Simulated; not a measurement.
# SnSb2Te4: the cost of one run

Computed with an electronic-structure code (DFT PBE+D3(BJ), scalar-relativistic, plane waves, PAW, unless a step's input says otherwise).

### Step 1. The system as given

It takes space group R-3m (No. 166, trigonal). Conventional cell: a = 4.310 Å, b = 4.310 Å, c = 41.700 Å, α = 90.00°, β = 90.00°, γ = 120.00°. Around Sn (site symmetry -3m) lie 6 Te at 3.23 Å. Sb (site symmetry 3m) is surrounded by 6 Te at 3.18 to 3.23 Å. Te (site symmetry 3m) is surrounded by 3 Te at 3.03 Å and 3 Sb at 3.18 Å. Te (site symmetry 3m) is surrounded by 3 Sn at 3.23 Å and 3 Sb at 3.23 Å.

Structure file:

```cif
data_structure
_symmetry_space_group_name_H-M 'P 1'
_symmetry_Int_Tables_number 1
_cell_length_a 14.1210
_cell_length_b 14.1210
_cell_length_c 14.1210
_cell_angle_alpha 17.556
_cell_angle_beta 17.556
_cell_angle_gamma 17.556
_cell_volume 223.61
loop_
_atom_site_label
_atom_site_type_symbol
_atom_site_fract_x
_atom_site_fract_y
_atom_site_fract_z
_atom_site_occupancy
Sn1 Sn 0.00000 0.00000 0.00000 1
Sb1 Sb 0.43200 0.43200 0.43200 1
Sb2 Sb 0.56800 0.56800 0.56800 1
Te1 Te 0.14600 0.14600 0.14600 1
Te2 Te 0.85400 0.85400 0.85400 1
Te3 Te 0.28400 0.28400 0.28400 1
Te4 Te 0.71600 0.71600 0.71600 1
```

The structure rests on an entry of the Crystallography Open Database; cell or positions may have been set otherwise for this series.

### Step 2. Relaxing cell and atoms: SnSb2Te4, no spin

File input.yaml:

```yaml
crystal:
  lattice:
    - [2.155, 1.2441898301, 13.9]
    - [-2.155, 1.2441898301, 13.9]
    - [0.0, -2.4883796602, 13.9]
  atoms:
    - { symbol: Sn, position: [0.0, 0.0, 0.0] }
    - { symbol: Sb, position: [0.432, 0.432, 0.432] }
    - { symbol: Sb, position: [0.568, 0.568, 0.568] }
    - { symbol: Te, position: [0.146, 0.146, 0.146] }
    - { symbol: Te, position: [0.854, 0.854, 0.854] }
    - { symbol: Te, position: [0.284, 0.284, 0.284] }
    - { symbol: Te, position: [0.716, 0.716, 0.716] }
scf:
  occupations: { method: gaussian, width: 0.03 }
output:
  forces: true
  stress: true
  eigenvalues: true
hamiltonian:
  xc: pbe
  dispersion: d3bj
kpoints:
  mp_grid: { grid: [8, 8, 8] }
relax:
  f_tol: 0.003
  max_steps: 60
  cell: { stress_tol: 0.03, p_target: 0 }
```

Run with:

```sh
dft run input.yaml --threads 4 --pin off --max-ram 16384MiB --backend cpu --events-out ev --progress --plain --runs-dir out
```

What time and memory should one allow on 4 threads of Intel Xeon Platinum 8488C (Sapphire Rapids), shared host?

About 90 s, with a peak of 1.2 GiB.
